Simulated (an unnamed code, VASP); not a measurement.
# N2: VASP beside the unnamed code

```
N
1.0
    11.00000    0.00000    0.00000
     0.00000   11.50000    0.00000
     0.00000    0.00000   12.00000
N
2
Direct
  0.50000 0.50000 0.45445
  0.50000 0.50000 0.54555
```

Alike in both runs: functional LDA; k mesh 1 × 1 × 1; no spin polarisation.

The unnamed code relaxed the structure, and its values are those at the end. VASP's run is a single point on that final structure, the one shown.

|  | VASP | unnamed code |
| --- | --- | --- |
| version | VASP 6.6.1 | unnamed code |
| potentials or method | VASP PAW LDA potentials, release 64 (N) | scalar-relativistic, plane waves, PAW |
| plane-wave cutoff (eV) | 520 | 600 |
| occupations | gaussian, width 0.01 eV | fixed |
| valence electrons in the cell | 10 | 10 |

```csv
,VASP,unnamed code,unnamed code less VASP
gap on the k mesh at the Fermi level (eV),8.21,8.25,+0.044
least direct gap on the mesh (eV),8.21,8.25,+0.044
rms of the force components (eV/Å),0.900,0.000,-0.9002
```

One of these differences is far larger than is usual between the two programs; its cause wasn't traced. The unnamed code warned: «xc_potential_rough_in_thin_density».

Caveats: the standard files for N, O and F lose accuracy on very short bonds. LDA gaps usually lie below the measured ones, often by a third to a half.

Time and hardware:

- unnamed code: 4.3 s of wall time on 4 threads of an Arm Neoverse V1, started by `dft run input.yaml --threads 4 --pin off --max-ram 10240MiB --backend cpu --events-out ev --progress --plain --runs-dir out`.

Each run was timed once on a shared host, so it is rough. The unnamed code's time covers its whole relaxation, of 6 steps. The unnamed code was a development build.
